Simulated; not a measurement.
# PaO: the cost of one run

Computed with an electronic-structure code (DFT PBE+U (U_eff = 3 eV on Pa 5f), scalar-relativistic, plane waves, PAW, unless a step's input says otherwise).

4 further runs of the same task are left out: 2 that didn't finish, 2 set aside as unsound or not needed.

### 1 The system as given

The structure is cubic, space group Fm-3m (No. 225). The conventional cell has a = 5.051 Å, b = 5.051 Å, c = 5.051 Å, α = 90.00°, β = 90.00°, γ = 90.00°. Pa (site symmetry m-3m) is surrounded by 6 O at 2.53 Å. O (site symmetry m-3m) has 6 Pa at 2.53 Å as nearest neighbours.

Structure file:

```xyz
2
Lattice="0.0000 2.5253 2.5253 2.5253 0.0000 2.5253 2.5253 2.5253 0.0000" Properties=species:S:1:pos:R:3 pbc="T T T"
Pa    2.5253    2.5253    2.5253
O     0.0000    0.0000    0.0000
```

The moments start at Pa 2.00 μB.

### 2 Seeding the open shells on a coarse mesh

Contents of input.yaml:

```yaml
crystal:
  lattice:
    - [0.0, 2.525255472, 2.525255472]
    - [2.525255472, 0.0, 2.525255472]
    - [2.525255472, 2.525255472, 0.0]
  atoms:
    - { symbol: Pa, position: [0.5, 0.5, 0.5], spin: 2.0 }
    - { symbol: O, position: [0.0, 0.0, 0.0] }
basis:
  ecutwfc: 420
  ecutrho_ratio: 4
kpoints:
  mp_grid: { grid: [5, 5, 5] }
hamiltonian:
  xc: pbe
  hubbard: { sites: [{ species: Pa, l: f, u_eff: 3.0 }] }
scf:
  occupations: { method: gaussian, width: 0.05 }
output:
  forces: true
  stress: true
  eigenvalues: true
  populations: true
  hubbard: { sites: [{ species: Pa, l: f }] }
magnetization:
  spin_polarized: true
```

Started as:

```bash
$ dft run input.yaml --threads 2 --pin off --max-ram 2662MiB --backend cpu --events-out ev --progress --plain --runs-dir out
```

Q: Estimate wall time and peak memory on 2 threads of an x86-64 CPU, shared host.

About 13 s, with a peak of 0.44 GiB.
